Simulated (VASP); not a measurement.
Write the native input for VASP 6.6.1 that does the following.

| Item | Value |
| --- | --- |
| Task | relaxation of cell and atoms |
| Functional | PBE |
| Potentials or basis | VASP PAW PBE potentials, release 64 (Hf_pv, Ge_d) |
| Cutoff | 520 eV |
| k mesh | 6 × 6 × 6 |
| Occupations | gaussian, width 0.15 eV |
| Spin | no spin polarisation |
| Further INCAR settings | PREC = Normal; ALGO = Fast; EDIFF = 0.0001; IBRION = 2; EDIFFG = -0.08; NSW = 24; ISIF = 3 |

The structure of HfGe2 lies in POSCAR:

```
HfGe2
1.0
    0.0000000000      3.1815759800      3.1815759800
    3.1815759800      0.0000000000      3.1815759800
    3.1815759800      3.1815759800      0.0000000000
Hf Ge
1 2
Direct
    0.2500000000      0.2500000000      0.2500000000
    0.5000000000      0.5000000000      0.5000000000
    0.7500000000      0.7500000000      0.7500000000
```

The cell was built by a generator and needn't be a form met in nature.

The input as run:

INCAR

```
SYSTEM = HfGe2
ALGO = Fast
EDIFF = 1E-4
EDIFFG = -0.08
ENCUT = 520
GGA = PE
IBRION = 2
ISIF = 3
ISMEAR = 0
LASPH = .True.
LCHARG = .False.
LREAL = .False.
LWAVE = .False.
NELM = 60
NSW = 24
PREC = Normal
SIGMA = 0.15
```

KPOINTS

```
k-points
0
Gamma
  6 6 6
  0 0 0
```

Potentials or basis: VASP PAW PBE potentials, release 64 (Hf_pv, Ge_d).

Run with:

```sh
$ cat potpaw_PBE.64/Hf_pv/POTCAR potpaw_PBE.64/Ge_d/POTCAR > POTCAR
$ mpirun -np 1 vasp_std > vasp.out
```

Results of the run:

```
Relaxed volume                         : 22.16 Å³/atom
Relaxed cell                           : a = 4.547 Å, b = 4.547 Å, c = 4.547 Å, α = 60.00°, β = 60.00°, γ = 60.00°
Space group after relaxing (to 0.05 Å) : F-43m (No. 216)
Energy gained by relaxing              : -0.6 meV/atom
Ionic steps                            : 2
Pressure after relaxing                : 0.1 GPa
Band gap on the k mesh                 : none (metal or under the smearing width)
```

Wall time 27 s on 1 thread of Intel(R) Xeon(R) 6975P-C (Granite Rapids), on a shared host, peak memory 0.17 GiB.
